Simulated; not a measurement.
**Structure relaxation of Au2S**

Method: DFT PBE, scalar-relativistic, plane waves, PAW. Cutoff 420 eV, Γ-centred k mesh, Gaussian smearing, no spin polarisation in the final step.

Au2S was placed on the Cu2Sb structure type (P4/nmm, No. 129), with S in place of Sb, Au in place of Cu, at a guessed volume.

```yaml
crystal:
  lattice:
    - [4.30622, 0.00000, 0.00000]
    - [0.00000, 4.30622, 0.00000]
    - [0.00000, 0.00000, 6.57044]
  atoms:
    - { symbol: S, position: [0.00000, 0.50000, 0.70000] }
    - { symbol: S, position: [0.50000, 0.00000, 0.30000] }
    - { symbol: Au, position: [0.00000, 0.00000, 0.00000] }
    - { symbol: Au, position: [0.50000, 0.50000, 0.00000] }
    - { symbol: Au, position: [0.00000, 0.50000, 0.27000] }
    - { symbol: Au, position: [0.50000, 0.00000, 0.73000] }
```

Cell and atoms relax at zero pressure; the relaxation can't lower the symmetry of the start. After a coarse first stage the cell is made exact in the group found at 0.06 Å.

The zero of energy is the elements' standard structures at the same level; no fitted shifts are applied.

Question: Which crystal results?

Answer: It keeps P4/nmm (No. 129). The result has the Cu2Sb structure. Conventional cell: a = 3.847 Å, c = 7.513 Å. Around S lie 1 Au at 2.48 Å and 4 Au at 2.73 Å; Au on Wyckoff site a (2 atoms of the primitive cell) is coordinated by 4 Au at 2.72 Å, 4 Au at 3.07 Å and 4 S at 3.27 Å; Au on Wyckoff site c (2 atoms of the primitive cell) is coordinated by 1 S at 2.48 Å, 4 S at 2.73 Å and 4 Au at 3.07 Å.

```cif
data_structure
_symmetry_space_group_name_H-M 'P4/nmm:1'
_symmetry_Int_Tables_number 129
_cell_length_a 3.8474
_cell_length_b 3.8474
_cell_length_c 7.5133
_cell_angle_alpha 90.000
_cell_angle_beta 90.000
_cell_angle_gamma 90.000
_cell_volume 111.22
loop_
_atom_site_label
_atom_site_type_symbol
_atom_site_symmetry_multiplicity
_atom_site_Wyckoff_symbol
_atom_site_fract_x
_atom_site_fract_y
_atom_site_fract_z
_atom_site_occupancy
S1 S 2 c 0.00000 0.50000 0.64818 1
Au1 Au 2 a 0.00000 0.00000 0.00000 1
Au2 Au 2 c 0.00000 0.50000 0.31819 1
```

Question: What are its volume, energy, density and gap?

Answer: The volume per atom is 18.54 Å³, the density is 12.72 g/cm³ and the energy over the elements is 0.31 eV/atom. The gap on the 10×10×6 mesh is 0 eV (a metal).

The final run used a 10×10×6 mesh on its 6-atom cell and 0.10 eV smearing. For metals, differences of a few meV/atom aren't resolved. Spin–orbit coupling is left out. A structure relaxed within its symmetry needn't be a true minimum.

Cost: 3 runs of about 1.8 core-minutes in all, on AMD EPYC 9R45 (Zen 5) (shared hosts).